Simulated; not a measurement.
**ZrPt: a trigonal deformation path**

Method: DFT LDA, scalar-relativistic, plane waves, PAW.

**1. Starting point**

The structure is cubic, space group Pm-3m (No. 221). Conventional cell: a = 3.310 Å, b = 3.310 Å, c = 3.310 Å, α = 90.00°, β = 90.00°, γ = 90.00°. Zr (site symmetry m-3m) is surrounded by 8 Pt at 2.87 Å. Around Pt (site symmetry m-3m) lie 8 Zr at 2.87 Å.

As a file:

```cif
data_structure
_symmetry_space_group_name_H-M 'Pm-3m'
_symmetry_Int_Tables_number 221
_cell_length_a 3.3100
_cell_length_b 3.3100
_cell_length_c 3.3100
_cell_angle_alpha 90.000
_cell_angle_beta 90.000
_cell_angle_gamma 90.000
_cell_volume 36.26
loop_
_atom_site_label
_atom_site_type_symbol
_atom_site_symmetry_multiplicity
_atom_site_Wyckoff_symbol
_atom_site_fract_x
_atom_site_fract_y
_atom_site_fract_z
_atom_site_occupancy
Zr1 Zr 1 b 0.50000 0.50000 0.50000 1
Pt1 Pt 1 a 0.00000 0.00000 0.00000 1
```

The structure comes from the Crystallography Open Database.

**2. Probe: one point on a coarse mesh**

File input.yaml:

```yaml
crystal:
  lattice:
    - [3.31, 0.0, 0.0]
    - [0.0, 3.31, 0.0]
    - [0.0, 0.0, 3.31]
  atoms:
    - { symbol: Zr, position: [0.5, 0.5, 0.5] }
    - { symbol: Pt, position: [0.0, 0.0, 0.0] }
basis:
  ecutwfc: 420
kpoints:
  mp_grid: { grid: [6, 6, 6] }
hamiltonian:
  xc: lda
scf:
  occupations: { method: gaussian, width: 0.1 }
output:
  forces: true
  stress: true
  eigenvalues: true
```

What time and memory should one allow on 1 thread of an Arm CPU, shared host?

About 1.8 s, with a peak of 0.28 GiB.
